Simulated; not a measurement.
**PbS, settings compared**

Input:

```yaml
crystal:
  lattice:
    - [0.0, 2.949836, 2.949836]
    - [2.949836, 0.0, 2.949836]
    - [2.949836, 2.949836, 0.0]
  atoms:
    - { symbol: Pb, position: [0.0, 0.0, 0.0] }
    - { symbol: S, position: [0.5, 0.5, 0.5] }
kpoints:
  mp_grid: { grid: [5, 5, 5], shift: [0, 0, 0] }
magnetization:
  spin_polarized: true
scf:
  occupations: { method: fermi_dirac, width: 0.0236 }
hamiltonian:
  pseudopotentials: { kind: paw }
  xc: pbe
basis:
  ecutwfc: 420
total_charge: 1.0
output:
  forces: true
  stress: true
  eigenvalues: true
```

Run with:

```bash
dft run input.yaml --threads 1 --pin off --max-ram 2560MiB --backend cpu --events-out ev --progress --plain --runs-dir out
```

Origin of the cell: a known structure type with other elements, at an estimated volume, so it need not be a known compound.

Output of this run (shortened):

```
SCF iter   1: F=—  HF=-12818.761637 eV  Δρ=4.00e-2  dr2=3.37e0  dr2_m=0.00e0  M=0.000 μB ∫|m|=0.000 μB
SCF iter   2: F=—  HF=-12817.110129 eV  Δρ=2.69e-2  dr2=8.01e-1  dr2_m=1.29e-1  M=1.000 μB ∫|m|=1.016 μB  defer=2
SCF iter   3: F=—  HF=-12817.419464 eV  Δρ=2.26e-2  dr2=7.91e-1  dr2_m=4.33e-2  M=0.321 μB ∫|m|=0.346 μB  defer=2
SCF iter   4: F=—  HF=-12817.178696 eV  Δρ=1.26e-2  dr2=1.97e-1  dr2_m=2.35e-2  M=0.312 μB ∫|m|=0.330 μB  defer=4
SCF iter   5: F=—  HF=-12817.140879 eV  Δρ=3.79e-3  dr2=4.89e-3  dr2_m=4.64e-3  M=0.282 μB ∫|m|=0.292 μB  defer=4
SCF iter   6: F=—  HF=-12817.155269 eV  Δρ=2.68e-3  dr2=6.34e-3  dr2_m=1.17e-3  M=0.211 μB ∫|m|=0.218 μB  defer=3
SCF iter   7: F=—  HF=-12817.154875 eV  Δρ=9.13e-4  dr2=6.98e-6  dr2_m=3.85e-4  M=0.192 μB ∫|m|=0.198 μB  defer=3
SCF iter   8: F=—  HF=-12817.155451 eV  Δρ=2.49e-4  dr2=4.07e-6  dr2_m=2.65e-5  M=0.172 μB ∫|m|=0.176 μB  defer=3
SCF iter   9: F=—  HF=-12817.155508 eV  Δρ=5.56e-5  dr2=2.41e-7  dr2_m=1.38e-6  M=0.164 μB ∫|m|=0.168 μB  defer=3
SCF iter  10: F=—  HF=-12817.155511 eV  Δρ=6.99e-6  dr2=1.00e-9  dr2_m=2.16e-8  M=0.162 μB ∫|m|=0.166 μB
SCF iter  11: F=-12817.155511 eV  HF=-12817.155511 eV  Δρ=2.47e-7  dr2=2.13e-11  dr2_m=1.78e-11  M=0.162 μB ∫|m|=0.165 μB
SCF 1 converged in 11 iterations: F = -12817.155511 eV  dr2 = 2.13e-11
SCF converged after 11 iterations
Magnetization: 0.1618 μB (9.5809 up, 9.4191 down)
Absolute magnetization: 0.1625 μB (∫|ρ↑−ρ↓|, with the PAW one-centre terms)
Spin contamination: 0.0001 ħ² per cell (⟨S²⟩ above its minimum at these occupations)
Per-site moments (μB) at R_I (Å): [(0.017135, 1.216807), (0.121998, 1.216807)]
Free energy (F): -12817.155511 eV
Harris-Foulkes:  -12817.155511 eV  (|F-HF|=2.91e-11)
Internal energy: -12817.152202 eV  (E = F + TS)
E sigma→0 (E₀):  -12817.153857 eV
Entropy (-TS):   -0.003310 eV (-1.655 meV/atom)
Fermi energy:    7.149944 eV
--- Per-component energies (eV) ---
  E_band       = -59.915611
  E_kinetic    = 378.791945
  E_local      = -1207.869048  (includes V_loc(G=0)·N_el)
  E_nonlocal   = 377.080409
  E_hartree    = 468.294223
  E_xc         = -306.286094
  E_vxc        = -204.843983  (∫ρ·V_xc dr)
  E_paw        = -11005.642914  (= ΣΔE_a)
  E_vpaw       = -339.663265  (= ΣTr[D̂ρ^β])
  E_aug_tail   = 0.000051  (compensation charges beyond the density's cutoff)
  E_ewald      = -1521.520773
  E_smearing   = -0.003310  (= −TS)
  E_deformation_potential = 14.005023  (in the stress; not in F)
  Σ components = -12817.155511   (vs F -12817.155511, Δ=0.00e0)
--- Forces (eV/Å), atoms counted from 1 ---
  atom   1  Pb    -0.000000     0.000000    -0.000000
  atom   2  S      0.000000    -0.000000    -0.000000
  max |Σ_I F_I| component: 0.0 eV/Å
--- Stress (GPa, compression-positive) ---
        0.799092      -0.000000      -0.000000
        0.000000       0.799092      -0.000000
        0.000000      -0.000000       0.799092
  P = ⅓ Tr σ = 0.7991 GPa (7.991 kbar)
```

The same input was run again with these changes:

1. `crystal.symmetry` default → { detect: false }; `scf.n_extra_bands` default → 16
2. `scf.occupations.width` 0.0236 → default; `scf.occupations.method` fermi_dirac → tetrahedron_uncorrected; `accuracy` default → low
3. `hamiltonian.xc` pbe → r2scan
4. `basis.ecutwfc` 420 → "700 eV"; `accuracy` default → medium; `hamiltonian.xc` pbe → lda

```tsv
run	end	SCF iterations	P (GPa)	max force component (eV/Å)	moment (μB)	ΔE(σ→0) (meV/atom)
base	converged	11	–	0.000	0.16	0
1	converged	11	–	0.000	0.16	0.00
2	converged	11	–	0.000	0.00	61.30
3	converged	13	–	0.000	0.21	–
4	converged	13	–	0.000	0.15	–
```

Energies are compared only where functional, datasets, charge and starting cell are the same.

Not properties of the system: run 2 (too coarse or loose: `accuracy` = low).

Caveats of the base run: charged cell with a uniform background, whose pressure depends on convention; no spin-orbit coupling, though heavy elements are present; spin is on but no moment was typed; the k mesh is coarse if the cell is a metal.

Run 2: no moments, though an odd count or open d shells may carry them.
Run 3: the cutoff lies below the datasets' advice.

The base run took 1.4 s on 1 thread of Intel(R) Xeon(R) Platinum 8375C CPU @ 2.90GHz (Ice Lake) (shared host), peak memory 0.34 GiB, from the program's own first density.
